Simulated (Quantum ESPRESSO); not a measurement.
# AgAu (P4/mmm) in Quantum ESPRESSO: reference runs

Reference runs on AgAu: the cell as given.

Program: Quantum ESPRESSO 7.5. These are calculated values, not measurements. Logs are shortened: lines on timing, memory, paths and dates and some standing lists are left out, and cuts for length are marked.

### 1 Starting point

It takes space group P4/mmm (No. 123, tetragonal). The conventional cell has a = 3.057 Å, b = 3.057 Å, c = 4.295 Å, α = 90.00°, β = 90.00°, γ = 90.00°. Around Ag (site symmetry 4/mmm) lie 8 Au at 3.05 Å and 4 Ag at 3.06 Å. Au (site symmetry 4/mmm) is surrounded by 8 Ag at 3.05 Å and 4 Au at 3.06 Å.

The cell was built by a generator and needn't be a form met in nature.

### 2 Single point, PBE

Contents of pw.in:

```
&CONTROL
  calculation = 'scf'
  prefix = 'pwscf'
  outdir = './tmp'
  pseudo_dir = './pseudo'
  tprnfor = .true.
  tstress = .true.
  disk_io = 'nowf'
/
&SYSTEM
  ibrav = 0
  nat = 2
  ntyp = 2
  ecutwfc = 60
  nbnd = 27
  occupations = 'smearing'
  smearing = 'fd'
  degauss = 0.00367493
/
&ELECTRONS
  conv_thr = 4d-10
  electron_maxstep = 120
  mixing_beta = 0.5
/
ATOMIC_SPECIES
Ag   107.8682 Ag_ONCV_PBE-1.0.oncvpsp.upf
Au   196.9666 Au_ONCV_PBE-1.0.oncvpsp.upf
CELL_PARAMETERS angstrom
   3.0573803200    0.0000000000    0.0000000000
   0.0000000000    3.0573803200    0.0000000000
   0.0000000000    0.0000000000    4.2952929800
ATOMIC_POSITIONS crystal
Ag     0.0000000000    0.0000000000    0.0000000000
Au     0.5000000000    0.5000000000    0.5000000000
K_POINTS automatic
9 9 6 0 0 0
```

Potentials or basis: SSSP 1.3 efficiency PBE.

On the command line:

```bash
> OMP_NUM_THREADS=1 pw.x -in pw.in > pw.out
```

pw.out:

```text
This program is part of the open-source Quantum ESPRESSO suite
     for quantum simulation of materials; please cite
[... 9 lines left out ...]
     --------------------
     sticks:   dense  smooth     PW     G-vecs:    dense   smooth      PW
     Sum         641     641    193                17009    17009    2855

     Using Slab Decomposition

     bravais-lattice index     =            0
     lattice parameter (alat)  =       5.7776  a.u.
     unit-cell volume          =     270.9495 (a.u.)^3
     number of atoms/cell      =            2
     number of atomic types    =            2
     number of electrons       =        38.00
     number of Kohn-Sham states=           27
     kinetic-energy cutoff     =      60.0000  Ry
     charge density cutoff     =     240.0000  Ry
     scf convergence threshold =      4.0E-10
     mixing beta               =       0.5000
     number of iterations used =            8  plain     mixing
     Exchange-correlation= PBE
                           (   1   4   3   4   0   0   0)

     celldm(1)=   5.777611  celldm(2)=   0.000000  celldm(3)=   0.000000
     celldm(4)=   0.000000  celldm(5)=   0.000000  celldm(6)=   0.000000

     crystal axes: (cart. coord. in units of alat)
               a(1) = (   1.000000   0.000000   0.000000 )
               a(2) = (   0.000000   1.000000   0.000000 )
               a(3) = (   0.000000   0.000000   1.404893 )

     reciprocal axes: (cart. coord. in units 2 pi/alat)
               b(1) = (  1.000000  0.000000  0.000000 )
               b(2) = (  0.000000  1.000000  0.000000 )
               b(3) = (  0.000000  0.000000  0.711798 )

     PseudoPot. # 1 for Ag read from file:
     Ag_ONCV_PBE-1.0.oncvpsp.upf
     Pseudo is Norm-conserving, Zval = 19.0
     Generated using ONCVPSP code by D. R. Hamann
     Using radial grid of 1398 points,  6 beta functions with:
                l(1) =   0
                l(2) =   0
                l(3) =   1
                l(4) =   1
                l(5) =   2
                l(6) =   2

     PseudoPot. # 2 for Au read from file:
     Au_ONCV_PBE-1.0.oncvpsp.upf
     Pseudo is Norm-conserving, Zval = 19.0
     Generated using ONCVPSP code by D. R. Hamann
     Using radial grid of 1278 points,  8 beta functions with:
                l(1) =   0
                l(2) =   0
                l(3) =   1
                l(4) =   1
                l(5) =   2
                l(6) =   2
                l(7) =   3
                l(8) =   3

     atomic species   valence    mass     pseudopotential
     Ag               19.00   107.86820     Ag( 1.00)
     Au               19.00   196.96660     Au( 1.00)

     16 Sym. Ops., with inversion, found

   Cartesian axes

     site n.     atom                  positions (alat units)
         1        Ag     tau(   1) = (   0.0000000   0.0000000   0.0000000  )
         2        Au     tau(   2) = (   0.5000000   0.5000000   0.7024466  )

     number of k points=    60  Fermi-Dirac smearing, width (Ry)=  0.0037
                       cart. coord. in units 2pi/alat
        k(    1) = (   0.0000000   0.0000000   0.0000000), wk =   0.0041152
        k(    2) = (   0.0000000   0.0000000   0.1186330), wk =   0.0082305
        k(    3) = (   0.0000000   0.0000000   0.2372660), wk =   0.0082305
        k(    4) = (   0.0000000   0.0000000  -0.3558989), wk =   0.0041152
        k(    5) = (   0.0000000   0.1111111   0.0000000), wk =   0.0164609
        k(    6) = (   0.0000000   0.1111111   0.1186330), wk =   0.0329218
[... 52 lines left out ...]
        k(   59) = (   0.4444444   0.4444444   0.2372660), wk =   0.0329218
        k(   60) = (   0.4444444   0.4444444  -0.3558989), wk =   0.0164609

     Dense  grid:    17009 G-vectors     FFT dimensions: (  30,  30,  45)

     Initial potential from superposition of free atoms

     starting charge      37.9996, renormalised to      38.0000
     Starting wfcs are   20 randomized atomic wfcs +    7 random wfcs

     Self-consistent Calculation

     iteration #  1     ecut=    60.00 Ry     beta= 0.50
     Davidson diagonalization with overlap
     ethr =  1.00E-02,  avg # of iterations =  4.5

     Threshold (ethr) on eigenvalues was too large:
     Diagonalizing with lowered threshold

     Davidson diagonalization with overlap
     ethr =  1.83E-04,  avg # of iterations =  3.5

     total energy              =    -561.97877034 Ry
     estimated scf accuracy    <       0.06865291 Ry

     iteration #  2     ecut=    60.00 Ry     beta= 0.50
     Davidson diagonalization with overlap
     ethr =  1.81E-04,  avg # of iterations =  2.3

     total energy              =    -561.99499616 Ry
     estimated scf accuracy    <       0.02237406 Ry

     iteration #  3     ecut=    60.00 Ry     beta= 0.50
     Davidson diagonalization with overlap
     ethr =  5.89E-05,  avg # of iterations =  2.2

     total energy              =    -562.00019777 Ry
     estimated scf accuracy    <       0.00230030 Ry

     iteration #  4     ecut=    60.00 Ry     beta= 0.50
     Davidson diagonalization with overlap
     ethr =  6.05E-06,  avg # of iterations =  3.1

     total energy              =    -562.00058529 Ry
     estimated scf accuracy    <       0.00014991 Ry

     iteration #  5     ecut=    60.00 Ry     beta= 0.50
     Davidson diagonalization with overlap
     ethr =  3.95E-07,  avg # of iterations =  2.4

     total energy              =    -562.00061068 Ry
     estimated scf accuracy    <       0.00000486 Ry

     iteration #  6     ecut=    60.00 Ry     beta= 0.50
     Davidson diagonalization with overlap
     ethr =  1.28E-08,  avg # of iterations =  2.1

     total energy              =    -562.00061189 Ry
     estimated scf accuracy    <       0.00000085 Ry

     iteration #  7     ecut=    60.00 Ry     beta= 0.50
     Davidson diagonalization with overlap
     ethr =  2.24E-09,  avg # of iterations =  2.0

     total energy              =    -562.00061203 Ry
     estimated scf accuracy    <       0.00000004 Ry

     iteration #  8     ecut=    60.00 Ry     beta= 0.50
     Davidson diagonalization with overlap
     ethr =  1.13E-10,  avg # of iterations =  2.0

     total energy              =    -562.00061204 Ry
     estimated scf accuracy    <          6.3E-09 Ry

     iteration #  9     ecut=    60.00 Ry     beta= 0.50
     Davidson diagonalization with overlap
     ethr =  1.67E-11,  avg # of iterations =  2.0

     End of self-consistent calculation

          k = 0.0000 0.0000 0.0000 (  2125 PWs)   bands (ev):

   -89.7327 -76.1723 -41.0242 -40.9940 -40.9940 -39.6004 -39.5971 -39.5971
     7.9373   9.9354  10.0516  11.3449  11.3449  11.3982  12.1452  12.3336
    13.2212  13.3165  13.3165  17.1517  20.7762  25.1162  25.1162  30.6319
    30.6381  31.7368  33.4401

          k = 0.0000 0.0000 0.1186 (  2116 PWs)   bands (ev):

   -89.7327 -76.1723 -41.0239 -40.9939 -40.9939 -39.6009 -39.5971 -39.5971
     8.1904  10.0331  10.1324  11.2974  11.4340  11.4340  12.1737  12.2358
    13.1525  13.1525  13.1876  15.5360  22.8540  25.5912  25.5912  30.5659
    30.5715  31.8963  32.6006

          k = 0.0000 0.0000 0.2373 (  2108 PWs)   bands (ev):

   -89.7327 -76.1723 -41.0234 -40.9938 -40.9938 -39.6019 -39.5973 -39.5973
     8.8657  10.2581  10.3586  11.0315  11.6782  11.6782  12.0259  12.2369
    12.7653  12.7653  13.1138  13.4108  26.4047  26.8962  26.8962  30.4626
    30.4710  30.9928  30.9928

          k = 0.0000 0.0000-0.3559 (  2124 PWs)   bands (ev):

   -89.7327 -76.1723 -41.0232 -40.9937 -40.9937 -39.6024 -39.5973 -39.5973
     9.4026  10.3792  10.6527  10.7177  11.8963  11.8963  12.1266  12.1422
    12.2729  12.4789  12.4789  13.0727  28.4774  28.4774  29.1736  29.1736
    29.7198  30.2903  30.4345

          k = 0.0000 0.1111 0.0000 (  2109 PWs)   bands (ev):

   -89.7325 -76.1720 -41.0235 -41.0005 -40.9935 -39.6021 -39.6002 -39.5967
     8.1739  10.0406  10.1765  11.2874  11.3994  11.4773  12.0911  12.3459
    12.9502  13.0961  13.2669  17.7640  20.6928  23.7512  25.5208  30.6650
    30.9520  32.0794  32.9716

          k = 0.0000 0.1111 0.1186 (  2112 PWs)   bands (ev):

   -89.7325 -76.1720 -41.0233 -41.0005 -40.9934 -39.6022 -39.6006 -39.5968
     8.4158  10.1314  10.2606  11.2755  11.4622  11.4879  12.1260  12.2568
    12.7521  12.9587  13.2452  16.0942  22.6250  24.3739  25.9681  29.7603
    31.1159  31.3446  33.0324

          k = 0.0000 0.1111 0.2373 (  2108 PWs)   bands (ev):

   -89.7325 -76.1720 -41.0229 -41.0005 -40.9933 -39.6023 -39.6014 -39.5969
     9.0564  10.3342  10.4979  11.0750  11.6289  11.6422  12.0652  12.1447
    12.3294  12.7440  13.1421  14.0633  24.7173  26.8484  27.2160  28.1744
    30.6577  31.2659  31.4460

          k = 0.0000 0.1111-0.3559 (  2122 PWs)   bands (ev):

   -89.7325 -76.1720 -41.0228 -41.0004 -40.9932 -39.6022 -39.6019 -39.5970
     9.5631  10.4532  10.7638  10.8060  11.6364  11.7420  11.8338  12.0246
    12.5305  12.6952  12.9605  13.0617  26.1174  26.7046  28.7868  29.3987
    29.8623  30.8254  30.9212

          k = 0.0000 0.2222 0.0000 (  2114 PWs)   bands (ev):

   -89.7320 -76.1713 -41.0217 -41.0171 -40.9922 -39.6148 -39.5997 -39.5959
     8.8322  10.2514  10.5746  11.1529  11.5537  11.6237  11.9595  12.2618
    12.4802  12.7961  13.1250  19.1863  19.9863  22.0163  26.6528  29.1714
    29.7691  31.2789  32.9041

          k = 0.0000 0.2222 0.1186 (  2126 PWs)   bands (ev):

   -89.7320 -76.1713 -41.0217 -41.0171 -40.9921 -39.6147 -39.5998 -39.5959
     9.0126  10.3016  10.6687  11.2558  11.5228  11.5957  12.0147  12.0820
    12.4268  12.6858  13.1922  17.2277  20.7815  23.9723  27.0250  27.2678
    30.9638  31.2691  33.1019
[... 304 lines left out ...]
   -89.7301 -76.1682 -41.0449 -41.0316 -41.0151 -39.6355 -39.6255 -39.5960
    10.1548  10.2469  10.4097  10.5094  12.0959  12.3474  12.4994  12.7883
    12.9422  13.3485  15.4551  17.6341  20.9079  22.8349  23.2474  24.8396
    26.4158  26.5503  31.0612

          k = 0.3333 0.4444 0.2373 (  2133 PWs)   bands (ev):

   -89.7301 -76.1682 -41.0448 -41.0314 -41.0154 -39.6356 -39.6257 -39.5960
    10.3813  10.4986  10.7646  10.8740  11.5894  11.7805  12.1632  12.6463
    12.7139  13.3452  16.4340  18.6574  19.4845  21.5716  22.9969  24.7204
    25.8930  27.0500  31.7980

          k = 0.3333 0.4444-0.3559 (  2140 PWs)   bands (ev):

   -89.7301 -76.1682 -41.0447 -41.0313 -41.0156 -39.6356 -39.6258 -39.5960
    10.7022  10.7677  10.8916  10.9347  11.3004  11.5106  11.9685  12.5115
    12.6243  13.3222  17.1711  18.4605  19.6984  20.4446  23.6174  24.0520
    26.0254  26.4307  33.5330

          k = 0.4444 0.4444 0.0000 (  2126 PWs)   bands (ev):

   -89.7297 -76.1677 -41.0440 -41.0439 -41.0139 -39.6346 -39.6345 -39.5952
     9.9086   9.9977  10.0947  10.1145  12.6286  12.7699  13.1892  13.1897
    13.2667  13.5885  16.1006  17.3801  20.0030  22.3061  24.9046  24.9071
    25.4347  25.4353  30.3824

          k = 0.4444 0.4444 0.1186 (  2133 PWs)   bands (ev):

   -89.7297 -76.1677 -41.0438 -41.0438 -41.0140 -39.6347 -39.6346 -39.5953
    10.0419  10.1164  10.2139  10.2645  12.5537  12.5959  12.7260  12.8875
    13.1046  13.6354  16.6911  18.0097  20.0056  22.1747  23.2676  24.7306
    24.8084  25.7220  31.3166

          k = 0.4444 0.4444 0.2373 (  2137 PWs)   bands (ev):

   -89.7297 -76.1677 -41.0436 -41.0436 -41.0143 -39.6349 -39.6349 -39.5954
    10.3650  10.4576  10.5669  10.6395  11.8401  11.9157  12.3082  12.7120
    12.8064  13.6551  17.7744  19.4443  19.9950  21.6329  22.1468  23.1627
    24.1012  25.1710  33.1629

          k = 0.4444 0.4444-0.3559 (  2134 PWs)   bands (ev):

   -89.7297 -76.1677 -41.0435 -41.0434 -41.0144 -39.6350 -39.6350 -39.5955
    10.6328  10.7123  11.0166  11.0499  11.2299  11.2598  12.0578  12.6015
    12.7006  13.6592  18.3911  19.9256  20.8703  21.1853  21.6773  21.8843
    23.9232  24.6906  35.1047

     the Fermi energy is    15.4465 ev

!    total energy              =    -562.00061204 Ry
     estimated scf accuracy    <          4.1E-11 Ry
     smearing contrib. (-TS)   =      -0.00052990 Ry
     internal energy E=F+TS    =    -562.00008214 Ry

     The total energy is F=E-TS. E is the sum of the following terms:
     one-electron contribution =    -234.63015170 Ry
     hartree contribution      =     131.01197473 Ry
     xc contribution           =     -52.35287513 Ry
     ewald contribution        =    -406.02903005 Ry

     convergence has been achieved in   9 iterations

     Forces acting on atoms (cartesian axes, Ry/au):

     atom    1 type  1   force =     0.00000000    0.00000000    0.00000000
     atom    2 type  2   force =     0.00000000    0.00000000    0.00000000

     Total force =     0.000000     Total SCF correction =     0.000000

     Computing stress (Cartesian axis) and pressure

          total   stress  (Ry/bohr**3)                   (kbar)     P=      -97.97
  -0.00069172   0.00000000   0.00000000         -101.76        0.00        0.00
   0.00000000  -0.00069172   0.00000000            0.00     -101.76        0.00
   0.00000000   0.00000000  -0.00061452            0.00        0.00      -90.40

=------------------------------------------------------------------------------=
   JOB DONE.
=------------------------------------------------------------------------------=
```

Run time: 24 s. Hardware: 1 thread of AMD EPYC 9R14 (Zen 4), shared host; peak memory 0.11 GiB.

What came out:

```yaml
Free_energy: -7646.4079 eV
Pressure: -9.8 GPa
Band_gap_on_the_k_mesh: none (metal or under the smearing width)
```

Stress tensor (GPa, compression positive):
```
-10.18   0.00   0.00
  0.00 -10.18   0.00
  0.00   0.00  -9.04
```

Levels at points of the mesh, in eV from the Fermi level:
```
            k point  band 17  band 18  band 19  band 20  band 21  band 22
 (0.00, 0.00, 0.00)    -2.23    -2.13    -2.13     1.71     5.33     9.67
(0.00, 0.00, -0.50)    -3.17    -2.97    -2.97    -2.37    13.03    13.03
```
